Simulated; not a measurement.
# Hf/AlN/Hf: conductance against the thickness of the layer, part 5 of 6

Aim: the conductance of Hf/AlN/Hf junctions as the barrier thickens. Both electrodes are Hf hcp(0001); the barrier is AlN zinc blende(111) (whole bilayers). In the first transport cell, after relaxation, the nearest pair of electrode and barrier is Hf–N at 2.10 Å, along the normal, at the lower face and Hf–Al at 3.26 Å, at a slant, at the upper one. All share a net of side 3.156 Å, which strains the lower electrode by -1.4 % and the barrier by +1.4 %, against typed lattice constants near PBE's. The first steps treat the bulk electrodes alone.

PBE DFT, plane waves, PAW files (the session's first sound run).

So far, transmission at the Fermi level (a spin, zone mean): step 4 (transmission over a wide range of energy) 7.5e-4; step 5 (conductance, atomic planes in the barrier 4, gap between the electrodes 8 Å) 0.00881; step 6 (conductance on a fine mesh, 28 atoms) 0.00100. Also channels of the lower lead: step 4 0.542; step 6 0.647.

## 8. Conductance, atomic planes in the barrier 12, gap between the electrodes 18.14 Å

Level of this step: PBE DFT, plane waves, PAW files; ballistic transmission by layer matching between semi-infinite leads.

System of this step: Hf/AlN/Hf. The cell holds 34 atoms: 22 Hf, 6 N and 6 Al. Its edges and angles: a = 3.156 Å, b = 3.156 Å, c = 83.443 Å, α = 90.0°, β = 90.0°, γ = 120.0°. Regions: left electrode, 11 atoms (11 Hf); barrier, 12 atoms (6 N and 6 Al); right electrode, 11 atoms (11 Hf). Vacuum lies along c.

Barrier layers are added or taken out in the middle, and the relaxed faces stay.

input.yaml

```yaml
crystal:
  lattice:
    - [3.156, 0.0, 0.0]
    - [-1.578, 2.7331761743, 0.0]
    - [0.0, 0.0, 83.4432250186]
  atoms:
    - { symbol: Hf, position: [0.33333333, 0.66666667, 0.0838893751] }
    - { symbol: Hf, position: [0.0, 0.0, 0.1146161612] }
    - { symbol: Hf, position: [0.33333333, 0.66666667, 0.1453429474] }
    - { symbol: Hf, position: [0.0, 0.0, 0.1760697335] }
    - { symbol: Hf, position: [0.33333333, 0.66666667, 0.2067965196] }
    - { symbol: Hf, position: [0.0, 0.0, 0.2375233058] }
    - { symbol: Hf, position: [0.33333333, 0.66666667, 0.2682500919] }
    - { symbol: Hf, position: [0.0, 0.0, 0.2989768781] }
    - { symbol: Hf, position: [0.33333333, 0.66666667, 0.3297036642] }
    - { symbol: Hf, position: [0.0, 0.0, 0.3604304504] }
    - { symbol: Hf, position: [0.33333333, 0.66666667, 0.3926960009] }
    - { symbol: "N", position: [0.33333333, 0.66666667, 0.4178228753] }
    - { symbol: Al, position: [0.66666667, 0.33333333, 0.4250852214] }
    - { symbol: "N", position: [0.66666667, 0.33333333, 0.4478568614] }
    - { symbol: Al, position: [0.0, 0.0, 0.4554669017] }
    - { symbol: "N", position: [0.0, 0.0, 0.478240659] }
    - { symbol: Al, position: [0.33333333, 0.66666667, 0.4858506993] }
    - { symbol: "N", position: [0.33333333, 0.66666667, 0.5086244567] }
    - { symbol: Al, position: [0.66666667, 0.33333333, 0.5162344969] }
    - { symbol: "N", position: [0.66666667, 0.33333333, 0.5390082543] }
    - { symbol: Al, position: [0.0, 0.0, 0.5466182945] }
    - { symbol: "N", position: [0.0, 0.0, 0.5693920519] }
    - { symbol: Al, position: [0.33333333, 0.66666667, 0.5776201887] }
    - { symbol: Hf, position: [0.66666667, 0.33333333, 0.6100620263] }
    - { symbol: Hf, position: [0.33333333, 0.66666667, 0.6395695496] }
    - { symbol: Hf, position: [0.66666667, 0.33333333, 0.6702963358] }
    - { symbol: Hf, position: [0.33333333, 0.66666667, 0.7010231219] }
    - { symbol: Hf, position: [0.66666667, 0.33333333, 0.7317499081] }
    - { symbol: Hf, position: [0.33333333, 0.66666667, 0.7624766942] }
    - { symbol: Hf, position: [0.66666667, 0.33333333, 0.7932034804] }
    - { symbol: Hf, position: [0.33333333, 0.66666667, 0.8239302665] }
    - { symbol: Hf, position: [0.66666667, 0.33333333, 0.8546570526] }
    - { symbol: Hf, position: [0.33333333, 0.66666667, 0.8853838388] }
    - { symbol: Hf, position: [0.66666667, 0.33333333, 0.9161106249] }
kpoints:
  mp_grid: { grid: [12, 12, 1] }
scf:
  occupations: { method: fermi_dirac, width: 0.1 }
  max_iter: 150
hamiltonian:
  xc: pbe
output:
  transmission:
    kmesh: [30, 30]
    e_range: [-0.26, 0.27]
    de: 0.0375
    leads: [[4, 6], [28, 30]]
```

Run with:

```console
> dft run input.yaml --threads 4 --pin off --max-ram 12288MiB --backend cpu --events-out ev --progress --plain --runs-dir out
```

Numbers of over 12 decimals in the logs are rounded to 6 here.

The program printed:

```text
[...]
Crystal: 34 atoms, lattice volume = 719.773 Å³
Basis set: ecut = 420 eV, 13911 PW (Γ)
Bands: 372, of which v1, the nominal top of the filled ones, is band 310 counted from 1 (309 counted from 0)
Symmetry: 6 space group operations
[...]
k-points: 19 of 144 (time reversal used)
[...]
channels       : 6.466667e-1 a spin
[...]
slowest decay  : 0.0171 /Å at (0.3333, 0.1667)
[...]
filled         : 28.2 meV under the level at which it is neutral
    channels       : 6.466667e-1 a spin
[...]
slowest decay  : 0.0211 /Å at (0.3333, 0.1667)
  junction   : crystal 0 to crystal 1, 19.24 to 60.48 Å
    transmission   : 3.635611e-6 a spin
[...]
resistance     : 2.8418e2 Ω µm² beyond half of each lead's own
[key lines of the parts left out:]
SCF converged after 13 iterations
Free energy (F): -351412.196951 eV
Fermi energy:    14.600652 eV
```

Wall time 10 min (4 threads of Arm Neoverse V1, shared host); peak memory 6.7 GiB.

One spin. Table of transmission, zone mean by energy, zero at the Fermi level:

```
energy (eV)  transmission, zone mean
     -0.260                   9.7e-6
     -0.223                   8.5e-6
     -0.185                   7.2e-6
     -0.147                   6.4e-6
     -0.110                   5.4e-6
     -0.072                   4.8e-6
     -0.035                   4.1e-6
      0.003                   3.6e-6
      0.040                   3.6e-6
      0.077                   3.9e-6
      0.115                   4.6e-6
      0.152                   4.8e-6
      0.190                   5.4e-6
      0.228                   7.4e-6
      0.265                   1.4e-5
```

G = 3.5e9 S/m² (1/G = 284 Ω µm²), 0.024 times the step before of this kind. Apart from band edges and resonances, the largest error estimate is 69 %, from the leads' potential steps. For edges and narrow resonances that could lie between the energies solved the program puts 3191 %, while dropping every other energy moves G by 0.9 %. In the worse lead the potential repeats within 83 meV, which the program flags as too much for a lead, so G carries that doubt.

## 9. Conductance, atomic planes in the barrier 14, gap between the electrodes 20.67 Å

System of this step: Hf/AlN/Hf. The cell holds 36 atoms: 22 Hf, 7 N and 7 Al. Its edges and angles: a = 3.156 Å, b = 3.156 Å, c = 85.979 Å, α = 90.0°, β = 90.0°, γ = 120.0°. Regions: left electrode, 11 atoms (11 Hf); barrier, 14 atoms (7 N and 7 Al); right electrode, 11 atoms (11 Hf). Vacuum lies along c.

Barrier layers are added or taken out in the middle, and the relaxed faces stay.

input.yaml

```yaml
crystal:
  lattice:
    - [3.156, 0.0, 0.0]
    - [-1.578, 2.7331761743, 0.0]
    - [0.0, 0.0, 85.9785470806]
  atoms:
    - { symbol: Hf, position: [0.33333333, 0.66666667, 0.0814156582] }
    - { symbol: Hf, position: [0.0, 0.0, 0.1112363776] }
    - { symbol: Hf, position: [0.33333333, 0.66666667, 0.1410570971] }
    - { symbol: Hf, position: [0.0, 0.0, 0.1708778165] }
    - { symbol: Hf, position: [0.33333333, 0.66666667, 0.2006985359] }
    - { symbol: Hf, position: [0.0, 0.0, 0.2305192554] }
    - { symbol: Hf, position: [0.33333333, 0.66666667, 0.2603399748] }
    - { symbol: Hf, position: [0.0, 0.0, 0.2901606943] }
    - { symbol: Hf, position: [0.33333333, 0.66666667, 0.3199814137] }
    - { symbol: Hf, position: [0.0, 0.0, 0.3498021332] }
    - { symbol: Hf, position: [0.33333333, 0.66666667, 0.3811162422] }
    - { symbol: "N", position: [0.33333333, 0.66666667, 0.4055021791] }
    - { symbol: Al, position: [0.66666667, 0.33333333, 0.4125503743] }
    - { symbol: "N", position: [0.66666667, 0.33333333, 0.4346505277] }
    - { symbol: Al, position: [0.0, 0.0, 0.4420361643] }
    - { symbol: "N", position: [0.0, 0.0, 0.4641383726] }
    - { symbol: Al, position: [0.33333333, 0.66666667, 0.4715240092] }
    - { symbol: "N", position: [0.33333333, 0.66666667, 0.4936262176] }
    - { symbol: Al, position: [0.66666667, 0.33333333, 0.5010118541] }
    - { symbol: "N", position: [0.66666667, 0.33333333, 0.5231140625] }
    - { symbol: Al, position: [0.0, 0.0, 0.530499699] }
    - { symbol: "N", position: [0.0, 0.0, 0.5526019074] }
    - { symbol: Al, position: [0.33333333, 0.66666667, 0.5599875439] }
    - { symbol: "N", position: [0.33333333, 0.66666667, 0.5820897523] }
    - { symbol: Al, position: [0.66666667, 0.33333333, 0.590075259] }
    - { symbol: Hf, position: [0.0, 0.0, 0.6215604568] }
    - { symbol: Hf, position: [0.66666667, 0.33333333, 0.6501978668] }
    - { symbol: Hf, position: [0.0, 0.0, 0.6800185863] }
    - { symbol: Hf, position: [0.66666667, 0.33333333, 0.7098393057] }
    - { symbol: Hf, position: [0.0, 0.0, 0.7396600252] }
    - { symbol: Hf, position: [0.66666667, 0.33333333, 0.7694807446] }
    - { symbol: Hf, position: [0.0, 0.0, 0.7993014641] }
    - { symbol: Hf, position: [0.66666667, 0.33333333, 0.8291221835] }
    - { symbol: Hf, position: [0.0, 0.0, 0.8589429029] }
    - { symbol: Hf, position: [0.66666667, 0.33333333, 0.8887636224] }
    - { symbol: Hf, position: [0.0, 0.0, 0.9185843418] }
kpoints:
  mp_grid: { grid: [12, 12, 1] }
scf:
  occupations: { method: fermi_dirac, width: 0.1 }
  max_iter: 150
hamiltonian:
  xc: pbe
output:
  transmission:
    kmesh: [30, 30]
    e_range: [-0.26, 0.27]
    de: 0.0375
    leads: [[4, 6], [30, 32]]
```

The program printed:

```text
[...]
Crystal: 36 atoms, lattice volume = 741.643 Å³
Basis set: ecut = 420 eV, 14339 PW (Γ)
Bands: 377, of which v1, the nominal top of the filled ones, is band 314 counted from 1 (313 counted from 0)
Symmetry: 6 space group operations
[...]
k-points: 19 of 144 (time reversal used)
[...]
channels       : 6.466667e-1 a spin
[...]
slowest decay  : 0.0171 /Å at (0.3333, 0.1667)
[...]
filled         : 28.2 meV under the level at which it is neutral
    channels       : 6.466667e-1 a spin
[...]
slowest decay  : 0.0211 /Å at (0.3333, 0.1667)
  junction   : crystal 0 to crystal 1, 19.24 to 63.01 Å
    transmission   : 6.448437e-7 a spin
[...]
resistance     : 1.6224e3 Ω µm² beyond half of each lead's own
[key lines of the parts left out:]
SCF converged after 13 iterations
Free energy (F): -352336.394690 eV
Fermi energy:    14.423773 eV
```

It took 11 min on 4 threads; peak memory 7 GiB.

G = 6.2e8 S/m² (1/G = 1622 Ω µm²), 0.18 times the step before of this kind. Apart from band edges and resonances, the largest error estimate is 63 %, from the leads' potential steps. For edges and narrow resonances that could lie between the energies solved the program puts 6933 %, while dropping every other energy moves G by 0.9 %. In the worse lead the potential repeats within 83 meV, which the program flags as too much for a lead, so G carries that doubt.

## 10. Conductance on a fine mesh, atomic planes in the barrier 16, gap between the electrodes 23.21 Å

System of this step: Hf/AlN/Hf. The cell holds 38 atoms: 22 Hf, 8 N and 8 Al. Cell: a = 3.156 Å, b = 3.156 Å, c = 88.514 Å, α = 90.0°, β = 90.0°, γ = 120.0°. Regions: left electrode, 11 atoms (11 Hf); barrier, 16 atoms (8 N and 8 Al); right electrode, 11 atoms (11 Hf). Vacuum lies along c.

Barrier layers are added or taken out in the middle, and the relaxed faces stay.

input.yaml

```yaml
crystal:
  lattice:
    - [3.156, 0.0, 0.0]
    - [-1.578, 2.7331761743, 0.0]
    - [0.0, 0.0, 88.5138691425]
  atoms:
    - { symbol: Hf, position: [0.33333333, 0.66666667, 0.0790836517] }
    - { symbol: Hf, position: [0.0, 0.0, 0.1080502098] }
    - { symbol: Hf, position: [0.33333333, 0.66666667, 0.1370167679] }
    - { symbol: Hf, position: [0.0, 0.0, 0.1659833259] }
    - { symbol: Hf, position: [0.33333333, 0.66666667, 0.194949884] }
    - { symbol: Hf, position: [0.0, 0.0, 0.2239164421] }
    - { symbol: Hf, position: [0.33333333, 0.66666667, 0.2528830001] }
    - { symbol: Hf, position: [0.0, 0.0, 0.2818495582] }
    - { symbol: Hf, position: [0.33333333, 0.66666667, 0.3108161163] }
    - { symbol: Hf, position: [0.0, 0.0, 0.3397826744] }
    - { symbol: Hf, position: [0.33333333, 0.66666667, 0.3701998465] }
    - { symbol: "N", position: [0.33333333, 0.66666667, 0.3938872918] }
    - { symbol: Al, position: [0.66666667, 0.33333333, 0.400733604] }
    - { symbol: "N", position: [0.66666667, 0.33333333, 0.4222007379] }
    - { symbol: Al, position: [0.0, 0.0, 0.429374826] }
    - { symbol: "N", position: [0.0, 0.0, 0.450843956] }
    - { symbol: Al, position: [0.33333333, 0.66666667, 0.4580180442] }
    - { symbol: "N", position: [0.33333333, 0.66666667, 0.4794871741] }
    - { symbol: Al, position: [0.66666667, 0.33333333, 0.4866612623] }
    - { symbol: "N", position: [0.66666667, 0.33333333, 0.5081303923] }
    - { symbol: Al, position: [0.0, 0.0, 0.5153044804] }
    - { symbol: "N", position: [0.0, 0.0, 0.5367736104] }
    - { symbol: Al, position: [0.33333333, 0.66666667, 0.5439476986] }
    - { symbol: "N", position: [0.33333333, 0.66666667, 0.5654168285] }
    - { symbol: Al, position: [0.66666667, 0.33333333, 0.5725909167] }
    - { symbol: "N", position: [0.66666667, 0.33333333, 0.5940600467] }
    - { symbol: Al, position: [0.0, 0.0, 0.6018168228] }
    - { symbol: Hf, position: [0.33333333, 0.66666667, 0.6324001832] }
    - { symbol: Hf, position: [0.0, 0.0, 0.6602173256] }
    - { symbol: Hf, position: [0.33333333, 0.66666667, 0.6891838837] }
    - { symbol: Hf, position: [0.0, 0.0, 0.7181504418] }
    - { symbol: Hf, position: [0.33333333, 0.66666667, 0.7471169999] }
    - { symbol: Hf, position: [0.0, 0.0, 0.7760835579] }
    - { symbol: Hf, position: [0.33333333, 0.66666667, 0.805050116] }
    - { symbol: Hf, position: [0.0, 0.0, 0.8340166741] }
    - { symbol: Hf, position: [0.33333333, 0.66666667, 0.8629832321] }
    - { symbol: Hf, position: [0.0, 0.0, 0.8919497902] }
    - { symbol: Hf, position: [0.33333333, 0.66666667, 0.9209163483] }
kpoints:
  mp_grid: { grid: [12, 12, 1] }
scf:
  occupations: { method: fermi_dirac, width: 0.1 }
  max_iter: 150
hamiltonian:
  xc: pbe
output:
  transmission:
    kmesh: [30, 30]
    e_range: [-0.26, 0.27]
    de: 0.0375
    leads: [[4, 6], [32, 34]]
```

The program printed:

```text
[...]
Crystal: 38 atoms, lattice volume = 763.512 Å³
Basis set: ecut = 420 eV, 14743 PW (Γ)
Bands: 382, of which v1, the nominal top of the filled ones, is band 318 counted from 1 (317 counted from 0)
Symmetry: 6 space group operations
[...]
k-points: 19 of 144 (time reversal used)
[...]
channels       : 6.466667e-1 a spin
[...]
slowest decay  : 0.0171 /Å at (0.3333, 0.1667)
[...]
filled         : 28.2 meV under the level at which it is neutral
    channels       : 6.466667e-1 a spin
[...]
slowest decay  : 0.0211 /Å at (0.3333, 0.1667)
  junction   : crystal 0 to crystal 1, 19.24 to 65.55 Å
    transmission   : 1.307778e-7 a spin
[...]
resistance     : 8.0365e3 Ω µm² beyond half of each lead's own
[key lines of the parts left out:]
SCF converged after 13 iterations
Free energy (F): -353260.593071 eV
Fermi energy:    14.257068 eV
```

Run time: 12 min. Hardware: 4 threads; peak memory 7.2 GiB.

One spin. Table of transmission, zone mean by energy, zero at the Fermi level:

```
energy (eV)  transmission, zone mean
     -0.260                   3.1e-7
     -0.223                   2.8e-7
     -0.185                   2.5e-7
     -0.147                   2.2e-7
     -0.110                   1.9e-7
     -0.072                   1.7e-7
     -0.035                   1.5e-7
      0.003                   1.3e-7
      0.040                   1.3e-7
      0.077                   1.2e-7
      0.115                   1.2e-7
      0.152                   1.3e-7
      0.190                   1.5e-7
      0.228                   1.9e-7
      0.265                   2.7e-7
```

G = 1.2e8 S/m² (1/G = 8037 Ω µm²), 0.20 times the step before of this kind. Apart from band edges and resonances, the largest error estimate is 57 %, from the leads' potential steps. For edges and narrow resonances that could lie between the energies solved the program puts 81666 %, while dropping every other energy moves G by 0.6 %. In the worse lead the potential repeats within 83 meV, which the program flags as too much for a lead, so G carries that doubt.

## 11. Conductance, atomic planes in the barrier 18, gap between the electrodes 25.74 Å

System of this step: Hf/AlN/Hf. The cell holds 40 atoms: 22 Hf, 9 N and 9 Al. Its edges and angles: a = 3.156 Å, b = 3.156 Å, c = 91.049 Å, α = 90.0°, β = 90.0°, γ = 120.0°. Regions: left electrode, 11 atoms (11 Hf); barrier, 18 atoms (9 N and 9 Al); right electrode, 11 atoms (11 Hf). Vacuum lies along c.

Barrier layers are added or taken out in the middle, and the relaxed faces stay.

input.yaml

```yaml
crystal:
  lattice:
    - [3.156, 0.0, 0.0]
    - [-1.578, 2.7331761743, 0.0]
    - [0.0, 0.0, 91.0491912045]
  atoms:
    - { symbol: Hf, position: [0.33333333, 0.66666667, 0.0768815176] }
    - { symbol: Hf, position: [0.0, 0.0, 0.1050414837] }
    - { symbol: Hf, position: [0.33333333, 0.66666667, 0.1332014497] }
    - { symbol: Hf, position: [0.0, 0.0, 0.1613614157] }
    - { symbol: Hf, position: [0.33333333, 0.66666667, 0.1895213817] }
    - { symbol: Hf, position: [0.0, 0.0, 0.2176813477] }
    - { symbol: Hf, position: [0.33333333, 0.66666667, 0.2458413138] }
    - { symbol: Hf, position: [0.0, 0.0, 0.2740012798] }
    - { symbol: Hf, position: [0.33333333, 0.66666667, 0.3021612458] }
    - { symbol: Hf, position: [0.0, 0.0, 0.3303212118] }
    - { symbol: Hf, position: [0.33333333, 0.66666667, 0.3598913987] }
    - { symbol: "N", position: [0.33333333, 0.66666667, 0.3829192521] }
    - { symbol: Al, position: [0.66666667, 0.33333333, 0.3895749244] }
    - { symbol: "N", position: [0.66666667, 0.33333333, 0.4104442925] }
    - { symbol: Al, position: [0.0, 0.0, 0.4174186136] }
    - { symbol: "N", position: [0.0, 0.0, 0.4382899221] }
    - { symbol: Al, position: [0.33333333, 0.66666667, 0.4452642433] }
    - { symbol: "N", position: [0.33333333, 0.66666667, 0.4661355518] }
    - { symbol: Al, position: [0.66666667, 0.33333333, 0.473109873] }
    - { symbol: "N", position: [0.66666667, 0.33333333, 0.4939811815] }
    - { symbol: Al, position: [0.0, 0.0, 0.5009555027] }
    - { symbol: "N", position: [0.0, 0.0, 0.5218268112] }
    - { symbol: Al, position: [0.33333333, 0.66666667, 0.5288011324] }
    - { symbol: "N", position: [0.33333333, 0.66666667, 0.5496724409] }
    - { symbol: Al, position: [0.66666667, 0.33333333, 0.5566467621] }
    - { symbol: "N", position: [0.66666667, 0.33333333, 0.5775180706] }
    - { symbol: Al, position: [0.0, 0.0, 0.5844923918] }
    - { symbol: "N", position: [0.0, 0.0, 0.6053637003] }
    - { symbol: Al, position: [0.33333333, 0.66666667, 0.6129044841] }
    - { symbol: Hf, position: [0.66666667, 0.33333333, 0.6426362316] }
    - { symbol: Hf, position: [0.33333333, 0.66666667, 0.6696787882] }
    - { symbol: Hf, position: [0.66666667, 0.33333333, 0.6978387542] }
    - { symbol: Hf, position: [0.33333333, 0.66666667, 0.7259987202] }
    - { symbol: Hf, position: [0.66666667, 0.33333333, 0.7541586862] }
    - { symbol: Hf, position: [0.33333333, 0.66666667, 0.7823186523] }
    - { symbol: Hf, position: [0.66666667, 0.33333333, 0.8104786183] }
    - { symbol: Hf, position: [0.33333333, 0.66666667, 0.8386385843] }
    - { symbol: Hf, position: [0.66666667, 0.33333333, 0.8667985503] }
    - { symbol: Hf, position: [0.33333333, 0.66666667, 0.8949585163] }
    - { symbol: Hf, position: [0.66666667, 0.33333333, 0.9231184824] }
kpoints:
  mp_grid: { grid: [12, 12, 1] }
scf:
  occupations: { method: fermi_dirac, width: 0.1 }
  max_iter: 150
hamiltonian:
  xc: pbe
output:
  transmission:
    kmesh: [30, 30]
    e_range: [-0.26, 0.27]
    de: 0.0375
    leads: [[4, 6], [34, 36]]
```

The program printed:

```text
[...]
Crystal: 40 atoms, lattice volume = 785.382 Å³
Basis set: ecut = 420 eV, 15185 PW (Γ)
Bands: 387, of which v1, the nominal top of the filled ones, is band 322 counted from 1 (321 counted from 0)
Symmetry: 6 space group operations
[...]
k-points: 19 of 144 (time reversal used)
[...]
channels       : 6.466667e-1 a spin
[...]
slowest decay  : 0.0191 /Å at (0.3333, 0.1667)
[...]
filled         : 27.2 meV under the level at which it is neutral
    channels       : 6.466667e-1 a spin
[...]
slowest decay  : 0.0199 /Å at (0.3333, 0.1667)
  junction   : crystal 0 to crystal 1, 20.40 to 69.25 Å
    transmission   : 2.822723e-8 a spin
[...]
resistance     : 3.7667e4 Ω µm² beyond half of each lead's own
[key lines of the parts left out:]
SCF converged after 13 iterations
Free energy (F): -354184.791326 eV
Fermi energy:    14.099688 eV
```

It took 12 min on 4 threads; peak memory 7.5 GiB; 46 min of CPU time.

G = 2.7e7 S/m² (1/G = 37666 Ω µm²), 0.21 times the step before of this kind. Apart from band edges and resonances, the largest error estimate is 36 %, from the leads' potential steps. For edges and narrow resonances that could lie between the energies solved the program puts 2944 %, while dropping every other energy moves G by 1 %. In the worse lead the potential repeats within 34 meV, which the program flags as too much for a lead, so G carries that doubt.

[end of part 5 of 6]

[Logs are printed without paths, hosts, clocks, repeated set-up lines and the standing remarks that a program may print on its own settings, such as how far it seeks lower states.]

[Hosts, paths, dates, database ids (printed as entryN), source tags and the programs' standing remarks are cut or masked in the printed files.]
